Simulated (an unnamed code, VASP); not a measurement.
# One calculation of Pd, two programs

```
Pd
1.0
     0.00000    2.50317    3.97273
     1.75586    0.00000    3.97273
     1.75586    2.50317    0.00000
Pd
2
Cartesian
  1.7559 2.5032 0.6920
  1.7559 2.5032 7.2534
```

Alike in both runs: task single point; functional PBE; k mesh 6 × 6 × 6; occupations gaussian, width 0.1 eV; no spin polarisation.

|  | VASP | unnamed code |
| --- | --- | --- |
| version | VASP 6.6.1 | unnamed code |
| potentials or method | VASP PAW PBE potentials, release 64 (Pd) | scalar-relativistic, plane waves, PAW |
| plane-wave cutoff (eV) | 520 | 420 |
| valence electrons in the cell | 20 | 36 |

|  | VASP | unnamed code | unnamed code less VASP |
| --- | --- | --- | --- |
| gap on the k mesh at the Fermi level (eV) | none | none | - |
| rms of the force components (eV/Å) | 17.580 | 112.621 | +95.0412 |

Atom by atom the forces differ by 95.041 eV/Å (rms over components). A gap of «none» marks a metal or a gap that the smearing closes. The functional is the same, so the differences come from potentials, cutoffs and numerics. The two sets of potentials don't hold the same shells in valence.

Caveats: the k mesh is coarse (spacing up to 0.39 Å⁻¹), so the values aren't converged; forces of over 1 eV/Å show positions far from the minimum, so gaps and moduli don't describe the material at rest.
